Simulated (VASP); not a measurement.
Wanted: the native input for a VASP 6.6.1 run.

```
Task                   : single point
Functional             : PBE
Potentials or basis    : VASP PAW PBE potentials, release 64 (Pd)
Cutoff                 : 520 eV
k mesh                 : 19 × 19 × 3
Occupations            : methfessel-paxton, width 0.1 eV
Spin                   : no spin polarisation
Dipole correction      : no
Further INCAR settings : ALGO = Fast; EDIFF = 1e-07; NBANDS = 72
```

The structure of Pd (an interface model) lies in POSCAR:

```
Pd
1.0
    2.7849541900      0.0000000000      0.0000000000
   -1.3924771500      2.4118411400      0.0000000000
    0.0000000000      0.0000000000     27.2868674600
Pd
12
Direct
    0.0000000000      0.0000000000      0.0000000000
    0.3333330000      0.6666670000      0.0833333300
    0.6666670000      0.3333330000      0.1666666600
    0.0000000000      0.0000000000      0.2499999900
    0.3333330000      0.6666670000      0.3333333200
    0.6666670000      0.3333330000      0.4166666500
    0.0000000000      0.0000000000      0.4999999800
    0.6666670000      0.3333330000      0.5833333100
    0.3333330000      0.6666670000      0.6666666400
    0.0000000000      0.0000000000      0.7499999700
    0.6666670000      0.3333330000      0.8333333000
    0.3333330000      0.6666670000      0.9166666300
```

The cell was built by a generator and needn't be a form met in nature.

The input as run:

INCAR

```
ALGO = Fast
EDIFF = 1E-7
ENCUT = 520
GGA = PE
ISIF = 2
ISMEAR = 1
KPAR = 4
LASPH = True
LCHARG = False
LREAL = False
LWAVE = False
NBANDS = 72
NELM = 60
PREC = Accurate
SIGMA = 0.1
```

KPOINTS

```
k-points
0
Gamma
  19 19 3
```

Potentials or basis: VASP PAW PBE potentials, release 64 (Pd).

Command:

```console
$ cat potpaw_PBE.64/Pd/POTCAR > POTCAR
$ mpirun -np 4 vasp_std > vasp.out
```

Results of the run:

The pressure is 0.3 GPa and the largest force is 0.065 eV/Å. The band gap on the k mesh is none (metal or under the smearing width).

Run time: 20 min on 4 MPI ranks on AMD EPYC 7R43 64-Core Processor (Zen 3), with other jobs on the host, peak memory 0.79 GiB a rank.
